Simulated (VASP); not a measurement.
# ZrSe2 in VASP: notebook

The runs below take ZrSe2 through single point, with PBE.

Program: VASP 6.6.1. These are calculated values, not measurements. Logs are shortened: lines on timing, memory, paths and dates and some standing lists are left out, and cuts for length are marked.

### Step 1. Starting point

The cell holds a slab with vacuum, 3 atoms: a = 3.811 Å, b = 3.811 Å, c = 30.814 Å, α = 90.00°, β = 90.00°, γ = 120.00°.

The cell was built by a generator and needn't be a form met in nature.

### Step 2. Single point, PBE

INCAR reads:

```
ALGO = Fast ; DIPOL = 0.5 0.5 0.292
EDIFF = 1E-7 ; ENCUT = 520
GGA = PE ; IDIPOL = 3
ISIF = 2 ; ISMEAR = 0
LASPH = T ; LCHARG = F
LDIPOL = T ; LREAL = F
LWAVE = F ; NBANDS = 19
NELM = 100 ; PREC = Accurate
SIGMA = 0.01
```

KPOINTS reads:

```
k-points
0
Gamma
  12 12 1
```

POSCAR reads:

```
ZrSe2
1.0
    3.8112988386      0.0000000000      0.0000000000
   -1.9056494193      3.3006816157      0.0000000000
    0.0000000000      0.0000000000     30.8140443112
Zr Se
1 2
Direct
    0.0000000000      0.0000000000      0.2920746108
    0.3333333333      0.6666666667      0.3427022535
    0.6666666667      0.3333333333      0.2414469682
```

Potentials or basis: VASP PAW PBE potentials, release 64 (Zr_sv, Se).

Run with:

```console
cat potpaw_PBE.64/Zr_sv/POTCAR potpaw_PBE.64/Se/POTCAR > POTCAR
mpirun -np 1 vasp_std > vasp.out
```

OUTCAR:

```text
EDIFF = 1E-7
   ENCUT = 520
   GGA = PE
   ISIF = 2
   ISMEAR = 0
   LASPH = T
   LREAL = F
   NELM = 100
   PREC = Accurate

 ion  position               nearest neighbor table
   1  0.000  0.000  0.292-   3 2.70   3 2.70   3 2.70   2 2.70   2 2.70   2 2.70
   2  0.333  0.667  0.343-   1 2.70   1 2.70   1 2.70
   3  0.667  0.333  0.241-   1 2.70   1 2.70   1 2.70

  LATTYP: Found a hexagonal cell.
 ALAT       =     3.8112988386
 C/A-ratio  =     8.0849195028

  Lattice vectors:

 A1 = (   3.8112988386,   0.0000000000,   0.0000000000)
 A2 = (  -1.9056494193,   3.3006816157,   0.0000000000)
 A3 = (   0.0000000000,   0.0000000000,  30.8140443112)

Analysis of symmetry for initial positions (statically):
=====================================================================
 Subroutine PRICEL returns:
 Original cell was already a primitive cell.

 Routine SETGRP: Setting up the symmetry group for a
 hexagonal supercell.

 Subroutine GETGRP returns: Found 12 space group operations
 (whereof  6 operations were pure point group operations)
 out of a pool of 24 trial point group operations.

The static configuration has the point symmetry C_3v.
 The point group associated with its full space group is D_3d.

Analysis of symmetry for dynamics (positions and initial velocities):
=====================================================================
 Subroutine PRICEL returns:
 Original cell was already a primitive cell.

 Routine SETGRP: Setting up the symmetry group for a
 hexagonal supercell.

 Subroutine GETGRP returns: Found 12 space group operations
 (whereof  6 operations were pure point group operations)
 out of a pool of 24 trial point group operations.

The dynamic configuration has the point symmetry C_3v.
 The point group associated with its full space group is D_3d.

 Subroutine INISYM returns: Found 12 space group operations
 (whereof  6 operations are pure point group operations),
 and found     1 'primitive' translations

----------------------------------------------------------------------------------------

                                     Primitive cell

  volume of cell :     387.6371

  direct lattice vectors                    reciprocal lattice vectors
     3.811298839  0.000000000  0.000000000     0.262377746  0.151483862  0.000000000
    -1.905649419  3.300681616  0.000000000     0.000000000  0.302967725  0.000000000
     0.000000000  0.000000000 30.814044311     0.000000000  0.000000000  0.032452735

  length of vectors
     3.811298839  3.811298839 30.814044311     0.302967725  0.302967725  0.032452735

  position of ions in fractional coordinates (direct lattice)
     0.000000000  0.000000000  0.292074611
     0.333333333  0.666666667  0.342702254
     0.666666667  0.333333333  0.241446968

  ion indices of the primitive-cell ions
   primitive index   ion index
                 1           1
                 2           2
                 3           3

----------------------------------------------------------------------------------------

 KPOINTS: k-points

Automatic generation of k-mesh.
 Grid dimensions read from file:
 generate k-points for:   12   12    1

 Generating k-lattice:

  Cartesian coordinates                     Fractional coordinates (reciprocal lattice)
     0.021864812  0.012623655  0.000000000     0.083333333  0.000000000  0.000000000
     0.000000000  0.025247310  0.000000000     0.000000000  0.083333333  0.000000000
     0.000000000  0.000000000  0.032452735     0.000000000  0.000000000  1.000000000

  Length of vectors
     0.025247310  0.025247310  0.032452735

  Shift w.r.t. Gamma in fractional coordinates (k-lattice)
     0.000000000  0.000000000  0.000000000

 Subroutine IBZKPT returns following result:
 ===========================================

 Found     19 irreducible k-points:

 Following reciprocal coordinates:
            Coordinates               Weight
  0.000000  0.000000  0.000000      1.000000
  0.083333  0.000000  0.000000      6.000000
  0.166667  0.000000  0.000000      6.000000
  0.250000  0.000000  0.000000      6.000000
  0.333333  0.000000  0.000000      6.000000
  0.416667  0.000000  0.000000      6.000000
[... 11 lines left out ...]
  0.333333  0.250000  0.000000     12.000000
  0.333333  0.333333  0.000000      2.000000
   k-points           NKPTS =     19   k-points in BZ     NKDIM =     19   number of bands    NBANDS=     19
   number of dos      NEDOS =    301   number of ions     NIONS =      3
   total plane-waves  NPLWV = 188160
   dimension x,y,z NGX =    28 NGY =   28 NGZ =  240
   dimension x,y,z NGXF=    56 NGYF=   56 NGZF=  480
   ions per type =               1   2
   NGX,Y,Z   is equivalent  to a cutoff of  12.21, 12.21, 12.95 a.u.
   NGXF,Y,Z  is equivalent  to a cutoff of  24.43, 24.43, 25.90 a.u.
 SYSTEM =  unknown system
   PREC   = accura    normal or accurate (medium, high low for compatibility)
   ISTART =      0    job   : 0-new  1-cont  2-samecut
   ICHARG =      2    charge: 1-file 2-atom 10-const
   ISPIN  =      1    spin polarized calculation?
   LNONCOLLINEAR =      F non collinear calculations
   LSORBIT =      F    spin-orbit coupling
   LASPH  =      T    aspherical Exc in radial PAW
   ENCUT  =  520.0 eV  38.22 Ry    6.18 a.u.   7.09  7.09 57.29*2*pi/ulx,y,z
   NELM   =    100;   NELMIN=  2; NELMDL= -5     # of ELM steps
   EDIFF  = 0.1E-06   stopping-criterion for ELM
   LREAL  =      F    real-space projection
   EDIFFG = 0.1E-05   stopping-criterion for IOM
   NSW    =      0    number of steps for IOM
   IBRION =     -1    ionic relax: 0-MD 1-quasi-New 2-CG
   NFREE  =      0    steps in history (QN), initial steepest desc. (CG)
   ISIF   =      2    stress and relaxation
   ISYM   =      2    0-nonsym 1-usesym 2-fastsym
   POTIM  = 0.5000    time-step for ionic-motion
   TEBEG  =    0.0;   TEEND  =   0.0 temperature during run
   PSTRESS=    0.0 pullay stress
   NELECT =      24.0000    total number of electrons
   NUPDOWN=      -1.0000    fix difference up-down
   EMIN   =  10.00;   EMAX   =-10.00  energy-range for DOS
   EFERMI =   0.00;   METHOD = LEGACY
   ISMEAR =     0;   SIGMA  =   0.01  broadening in eV -4-tet -1-fermi 0-gaus
   EFERMI_NEDOS =   21; number of points for ismear=-14 and -15
   IALGO  =     68    algorithm
   IMIX   =      4    mixing-type and parameters
     AMIX     =   0.40;   BMIX     =  1.00
     AMIX_MAG =   1.60;   BMIX_MAG =  1.00
  volume/ion in A,a.u.               =     129.21       871.97
  Fermi-wavevector in a.u.,A,eV,Ry     =   0.647645  1.223871  5.706877  0.419444
  Thomas-Fermi vector in A             =   1.716020
   LORBIT       =      0    0 simple, 1 ext, 2 COOP (PROOUT), +10 PAW based schemes
   GGA     = PE    functional components
   LHFCALC =     F    Hartree Fock is set to
   AEXX    =    0.0000 exact exchange contribution
   IVDW    =     0    specifies the selected vdW correction
   LEPSILON=     F    determine dielectric tensor
   LRPA    =     F    only Hartree local field effects (RPA)
 non-spin polarized calculation
 RMM-DIIS sequential band-by-band and
 Gauss-broadening in eV      SIGMA  =   0.01
  energy-cutoff  :      520.00
  volume of cell :      387.64
 maximum number of plane-waves:     10515
   NGX = 15   NGY = 15   NGZ =115

 dipolmoment           0.000000      0.000000     -0.000004 electrons x Angstroem

 number of electron      24.0000001 magnetization

 dipolmoment           0.000000      0.000000      0.000000 electrons x Angstroem

 Free energy of the ion-electron system (eV)
  ---------------------------------------------------
  ext. energy  EPLUGINS =         0.00000000
  ---------------------------------------------------
  free energy    TOTEN  =       -19.59117994 eV

  energy without entropy =      -19.59117994  energy(sigma->0) =      -19.59117994

 E-fermi :  -3.5250     XC(G=0):  -2.2205

 val. band max:       -3.7095523212   @ k =   0.0000   0.0000   0.0000
 cond. band min:      -3.1261446260   @ k =   0.5000   0.0000   0.0000
 fundamental gap:      0.5834076951
 Fermi energy:        -3.5250391793

 k-point     1 :       0.0000    0.0000    0.0000
  band No.  band energies     occupation
      1     -53.1351      2.00000
      2     -31.1731      2.00000
      3     -31.0672      2.00000
      4     -31.0672      2.00000
      5     -16.5909      2.00000
      6     -15.6832      2.00000
[... 11 lines left out ...]
     18       1.4793      0.00000
     19       1.6840      0.00000

 k-point     2 :       0.0833    0.0000    0.0000
  band No.  band energies     occupation
      1     -53.1344      2.00000
      2     -31.1704      2.00000
      3     -31.0790      2.00000
      4     -31.0697      2.00000
      5     -16.5310      2.00000
      6     -15.6828      2.00000
[... 11 lines left out ...]
     18       1.7137      0.00000
     19       2.1503      0.00000

 k-point     3 :       0.1667    0.0000    0.0000
  band No.  band energies     occupation
      1     -53.1323      2.00000
      2     -31.1630      2.00000
      3     -31.1110      2.00000
      4     -31.0766      2.00000
      5     -16.3637      2.00000
      6     -15.6809      2.00000
[... 11 lines left out ...]
     18       1.6599      0.00000
     19       2.0519      0.00000

 k-point     4 :       0.2500    0.0000    0.0000
  band No.  band energies     occupation
      1     -53.1295      2.00000
      2     -31.1579      2.00000
      3     -31.1494      2.00000
      4     -31.0861      2.00000
      5     -16.1292      2.00000
      6     -15.6716      2.00000
[... 297 lines left out ...]
     18       3.4156      0.00000
     19       3.5544      0.00000

 k-point    18 :       0.3333    0.2500    0.0000
  band No.  band energies     occupation
      1     -53.1228      2.00000
      2     -31.2078      2.00000
      3     -31.1571      2.00000
      4     -31.1283      2.00000
      5     -15.6244      2.00000
      6     -15.5307      2.00000
[... 11 lines left out ...]
     18       3.5108      0.00000
     19       3.6720      0.00000

 k-point    19 :       0.3333    0.3333    0.0000
  band No.  band energies     occupation
      1     -53.1224      2.00000
      2     -31.1859      2.00000
      3     -31.1859      2.00000
      4     -31.1271      2.00000
      5     -15.5584      2.00000
      6     -15.5584      2.00000
[... 11 lines left out ...]
     18       3.7225      0.00000
     19       4.5343      0.00000

------------------------ aborting loop because EDIFF is reached ----------------------------------------

 vacuum level on the upper side and lower side of the slab       (xc-potential included)        -0.007        -0.007

  FORCE on cell =-STRESS in cart. coord.  units (eV):
  Direction    XX          YY          ZZ          XY          YZ          ZX
  --------------------------------------------------------------------------------------
  -------------------------------------------------------------------------------------
  Total        0.1295490      0.1295490      0.5452954      0.0000000      0.0000000      0.0000000
  in kB        0.5354506      0.5354506      2.2538087      0.0000000      0.0000000      0.0000000
  external PRESSURE =       1.1082366 kB  Pullay stress =       0.0000000 kB

 VOLUME and BASIS-vectors are now :
 -----------------------------------------------------------------------------
  energy-cutoff  :      520.00
  volume of cell :      387.64
      direct lattice vectors                 reciprocal lattice vectors
     3.811298839  0.000000000  0.000000000     0.262377746  0.151483862  0.000000000
    -1.905649419  3.300681616  0.000000000     0.000000000  0.302967725  0.000000000
     0.000000000  0.000000000 30.814044311     0.000000000  0.000000000  0.032452735

 POSITION                                       TOTAL-FORCE (eV/Angst)
 -----------------------------------------------------------------------------------
      0.00000      0.00000      9.00000        -0.000000      0.000000     -0.000000
     -0.00000      2.20045     10.56004         0.000000      0.000000      0.178351
      1.90565      1.10023      7.43996        -0.000000     -0.000000     -0.178351
 -----------------------------------------------------------------------------------
    total drift:                                0.000000     -0.000000     -0.000013

  FREE ENERGIE OF THE ION-ELECTRON SYSTEM (eV)
  ---------------------------------------------------
  free  energy   TOTEN  =       -19.5911799428 eV

  energy  without entropy=      -19.5911799428  energy(sigma->0) =      -19.59117994

 vacuum level on the upper side and lower side of the slab         1.950         1.950
```

Run time: 6.4 min. Hardware: 1 thread of AMD EPYC 7R13 (Zen 3), shared host; peak memory 0.48 GiB.

Results:

```
Free energy            : -19.5912 eV
Largest force          : 0.178 eV/Å
Band gap on the k mesh : 0.58 eV, indirect (least direct gap 1.14 eV)
```

Forces on the atoms (eV/Å):
```
Zr   0.000  0.000  0.000
Se   0.000  0.000  0.178
Se   0.000  0.000 -0.178
```

Expect the measured gap to be larger: semilocal functionals such as PBE lack the derivative discontinuity.

### Step 3. Single point, PBE

INCAR reads:

```
SYSTEM = ZrSe2
PREC = Accurate
ENCUT = 520
EDIFF = 1E-7
ISMEAR = 0
SIGMA = 0.01
LREAL = .FALSE.
LASPH = .TRUE.
NELM = 100
ALGO = Fast
ISIF = 2
LWAVE = .FALSE.
LCHARG = .TRUE.
LDIPOL = .TRUE.
IDIPOL = 3
DIPOL = 0.5 0.5 0.292
GGA = PE
LELF = .TRUE.
LVHAR = .TRUE.
LVACPOTAV = .TRUE.
NBANDS = 19
```

KPOINTS reads:

```
regular mesh
0
G
  12 12 1
  0 0 0
```

POSCAR is that of step 2.

Potentials or basis: VASP PAW PBE potentials, release 64 (Zr_sv, Se).

Run with:

```console
cat potpaw_PBE.64/Zr_sv/POTCAR potpaw_PBE.64/Se/POTCAR > POTCAR
mpirun -np 1 vasp_std > vasp.out
```

Wall time 4.1 min (1 thread of AMD EPYC 7R13 (Zen 3), shared host); peak memory 0.49 GiB.

The run converged. Its results:

- Free energy: -19.5912 eV
- Largest force: 0.178 eV/Å
- Band gap on the k mesh: 0.58 eV, indirect (least direct gap 1.14 eV)
- Ionisation potential of the upper face: 5.67 eV

Forces in eV/Å, atoms in the order of the input:
```
Zr   0.000  0.000  0.000
Se   0.000  0.000  0.178
Se   0.000  0.000 -0.178
```

Levels at points of the mesh, in eV from the valence-band top:
| k point | band 9 | band 10 | band 11 | band 12 | band 13 | band 14 | band 15 | band 16 |
| --- | --- | --- | --- | --- | --- | --- | --- | --- |
| (0.00, 0.00, 0.00) | -2.53 | -1.04 | 0.00 | 0.00 | 1.14 | 1.14 | 1.81 | 4.55 |
| (0.50, 0.00, 0.00) | -2.44 | -2.43 | -1.42 | -1.06 | 0.58 | 2.58 | 2.91 | 4.82 |

Expect the measured gap to be larger: semilocal functionals such as PBE lack the derivative discontinuity.
